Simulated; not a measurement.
## A trial form of TmHOs

These are results of DFT PBE, scalar-relativistic, plane waves, PAW, and for the lanthanide a 4f-in-core norm-conserving potential, in the program, not measurements. Cutoff 690 eV, Gaussian smearing, Γ-centred meshes. Cell and atoms relax first on a coarse mesh, the cell is then made exact in the group found at 0.06 to 0.08 Å, and last on a converged mesh; the steps can't lower the symmetry of their start. No spin polarisation.

The cell of TmHOs is invented: random cell by space group and Wyckoff sites (Cmmm, No. 65). The dimensions are guesses.

```cif
data_structure
_symmetry_space_group_name_H-M 'Cmmm'
_symmetry_Int_Tables_number 65
_cell_length_a 4.7395
_cell_length_b 5.2819
_cell_length_c 4.3809
_cell_angle_alpha 90.000
_cell_angle_beta 90.000
_cell_angle_gamma 90.000
_cell_volume 109.67
loop_
_atom_site_label
_atom_site_type_symbol
_atom_site_symmetry_multiplicity
_atom_site_Wyckoff_symbol
_atom_site_fract_x
_atom_site_fract_y
_atom_site_fract_z
_atom_site_occupancy
Tm1 Tm 2 c 0.50000 0.00000 0.50000 1
H1 H 2 d 0.00000 0.00000 0.50000 1
Os1 Os 2 a 0.00000 0.00000 0.00000 1
```

The zero of energy is the elements' standard structures at the same level (H₂ as a molecule); no fitted shifts are applied.

Problem. Which structure results?

Solution. The symmetry goes from Cmmm (No. 65) to P4/mmm (No. 123). The volume per atom shrinks by 24.7 %, from 18.3 to 13.8 Å³. The shortest distance goes from 2.19 Å (H–Os) to 1.78 Å (H–Os). Conventional cell: a = 3.409 Å, c = 3.551 Å. Tm is surrounded by 4 H at 2.41 Å, 8 Os at 2.99 Å and 6 Tm at 3.41–3.55 Å; H has 2 Os at 1.78 Å and 4 Tm at 2.41 Å; around Os lie 2 H at 1.78 Å and 8 Tm at 2.99 Å.

```xyz
3
Lattice="3.4088 0.0000 0.0000 0.0000 3.4088 0.0000 0.0000 0.0000 3.5512" Properties=species:S:1:pos:R:3 pbc="T T T"
Tm    1.7044    1.7044    1.7756
H     0.0000    0.0000    1.7756
Os    0.0000    0.0000    0.0000
```

Problem. How does it come out in energy, and is it a metal?

Solution. The energy over the elements is −0.26 eV/atom and the gap on the 10×10×10 mesh of the 3-atom cell is 0 eV (a metal).

Whether it is stable depends on the other phases of the system, which aren't compared here.

The last run used Gaussian smearing of 0.10 eV. These runs have no spin–orbit coupling, which can matter for Os. With hydrogen, zero-point motion can shift formation energies by some tens of meV/atom. Trial moments died out on the coarse mesh, so the last step has no spin; another magnetic start might hold. A later test with randomly moved atoms came back to the same energy, though modes that don't fit the test's cell weren't probed.

The lanthanide is trivalent by construction, without f bands, f moments or other valences. The reference runs of the other elements, and any phases without the lanthanide, used 420 eV, which shifts energies against them by under 10 meV/atom. The lanthanide's reference is the lowest of its hcp, dhcp and fcc cells.

Wall-clock times with 3 atoms in the input, where recorded: PBE single point, 18 s; PBE cell relaxation (2 runs), 50 s to 2.2 min each. They ran on one thread of Intel Xeon at 2.5 GHz (Skylake/Cascade Lake). Launch command: `dft run input.yaml --threads 1 --pin off --max-ram 2816MiB --backend cpu --events-out ev --progress --plain --runs-dir out`. This isn't a like-for-like benchmark. The hosts were shared with other jobs. The program was a development build.
